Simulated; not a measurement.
# Notes on ThS2

```xyz
3
Lattice="-0.0592 4.4844 0.0032 4.5224 -0.0592 0.0760 2.1392 2.2087 -5.3710" Properties=species:S:1:pos:R:3 pbc="T T T"
Th    2.0589    2.4466   -5.1335
S     2.0780    4.7395   -2.8796
S     4.3847    2.1248   -2.6712
```

Level: PBE, no spin polarisation; 420 eV; 4×4×4 (shifted by 0.5, 0, 0.5 steps) mesh; fermi-dirac occupations (width 0.1 eV); the program, fixed geometry.

Question: Which element gives electrons and which takes them?

Answer: Bader charges in e: Th +1.70, S -0.85. In the mean Th gives up most and S takes most.

Question: Where is the largest force?

Answer: The largest is on Th1: 2.10 eV/Å, components (-0.07, -0.03, 2.09). It makes 43° with the line to a nearest neighbour, S2 at 3.14 Å, pointing towards it.

Question: What happens at the Fermi level?

Answer: It is a metal, with about 4.4 states/eV a cell as the mean within 0.25 eV of the Fermi level, mostly S p (40 %), Th d (32 %) and Th f (20 %).

Question: What do density and ELF say about some of the short contacts?

Answer: S–S at 2.93 Å: least valence density 0.20 e/Å³ and ELF 0.22 there. Th–S at 3.14 Å: least valence density 0.23 e/Å³ and ELF 0.32 there. Both are smooth PAW fields, read partly inside the augmentation spheres.

Question: What is the formation energy?

Answer: 0.06 eV an atom against the elements' usual phases (free molecules for gases, crystals otherwise, with no correction for O₂ or N₂), so at this geometry it isn't bound against them. Relaxing would lower it.

Question: What does the stress say?

Answer: The pressure is -12.9 GPa (compression positive), so with the atoms held at these fractions the cell would first shrink; the forces are large, so a full relaxation may end otherwise. The principal stresses -25.2, -8.0, -5.5 GPa differ, so its shape would change too.

Origin: a cell with some sites substituted, so it need not be a known compound. Caveats: many states at the Fermi level without spin polarisation, so a magnetic state may lie lower; the k mesh is coarse if the cell is a metal; atoms or cell far from equilibrium.

Time and hardware: the run behind this (3 atoms in its input) needed 10 s (wall time) on 2 threads (processor not recorded). The program was a development build.
